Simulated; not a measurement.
# Sc2AlN3: what a guessed cell relaxes into

Aim: relax a trial structure of Sc2AlN3 and see where it ends.

Method: DFT PBE, scalar-relativistic, plane waves, PAW.

## Step 1: The system as given

It takes space group P6/mmm (No. 191, hexagonal). The conventional cell has a = 5.417 Å, b = 5.417 Å, c = 3.103 Å, α = 90.00°, β = 90.00°, γ = 120.00°. Sc (site symmetry -6m2) has 6 N at 2.20 Å as nearest neighbours. Al (site symmetry 6/mmm) is surrounded by 2 Al at 3.10 Å and 12 N at 3.12 Å and 6 Sc at 3.13 Å. Around N (site symmetry mmm) lie 4 Sc at 2.20 Å and 4 Al at 3.12 Å.

As a file:

```cif
data_structure
_symmetry_space_group_name_H-M 'P6/mmm'
_symmetry_Int_Tables_number 191
_cell_length_a 5.4174
_cell_length_b 5.4174
_cell_length_c 3.1034
_cell_angle_alpha 90.000
_cell_angle_beta 90.000
_cell_angle_gamma 120.000
_cell_volume 78.88
loop_
_atom_site_label
_atom_site_type_symbol
_atom_site_symmetry_multiplicity
_atom_site_Wyckoff_symbol
_atom_site_fract_x
_atom_site_fract_y
_atom_site_fract_z
_atom_site_occupancy
Sc1 Sc 2 c 0.33333 0.66667 0.00000 1
Al1 Al 1 a 0.00000 0.00000 0.00000 1
N1 N 3 g 0.50000 0.00000 0.50000 1
```

The cell is invented: species swapped into a database cell of NdB2Rh3 (P6/mmm, No. 191), with Al on the Nd sites, Sc on the B sites and N on the Rh sites. Its size is a rough estimate.

## Step 2: A first look at the guess

Input file input.yaml:

```yaml
crystal:
  lattice:
    - [5.41742997, 0.0, 0.0]
    - [-2.70871498, 4.69163198, 0.0]
    - [0.0, 0.0, 3.10335141]
  atoms:
    - { symbol: Sc, position: [0.33333333, 0.66666667, 0.0] }
    - { symbol: Sc, position: [0.66666667, 0.33333333, 0.0] }
    - { symbol: Al, position: [0.0, 0.0, 0.0] }
    - { symbol: "N", position: [0.5, 0.0, 0.5] }
    - { symbol: "N", position: [0.5, 0.5, 0.5] }
    - { symbol: "N", position: [0.0, 0.5, 0.5] }
basis:
  ecutwfc: 420
kpoints:
  mp_grid: { grid: [6, 6, 6] }
hamiltonian:
  xc: pbe
scf:
  occupations: { method: gaussian, width: 0.1 }
  lower_state_search: "off"
output:
  forces: true
  stress: true
  eigenvalues: true
```

Run with:

```console
$ dft run input.yaml --threads 1 --pin off --max-ram 2560MiB --backend cpu --events-out ev --progress --plain --runs-dir out
```

Further runs follow: spin check on a coarse mesh; full relaxation.

Q: Predict the outcome of this session. Wanted: conventional cell; volume; energy over the elements; gap on the mesh.

**Answer**, as computed:

```
                                                              quantity                                                                       value
                                symmetry at the end (tolerance 0.05 Å)                                                space group P6/mmm (No. 191)
                                                     conventional cell  a = 5.580 Å, b = 5.580 Å, c = 2.974 Å, α = 90.00°, β = 90.00°, γ = 120.00°
                                                                volume                                                               13.37 Å³/atom
energy over the elements (uncorrected; H, N, O, F and Cl as molecules)                                                               -0.37 eV/atom
                                                       gap on the mesh                                                                none (metal)
```

In words: The space group P6/mmm (No. 191) is kept, and the volume per atom grows by 1.7 % from the first guess. A negative formation energy is needed for stability but isn't enough; other structures and compounds were not set against it here. No finished test with a distortion of lower symmetry is shown, so the end may be a saddle point. Other magnetic orders were not searched.

Wall times with 6 atoms in the input, where recorded: PBE single point (2 runs), 3 to 17 s each; PBE cell relaxation, 1.7 min. They ran on one thread of Arm Neoverse V2. The times give a sense of scale, and aren't a controlled comparison. The hosts were shared, so the times are rough. The program was a development build.
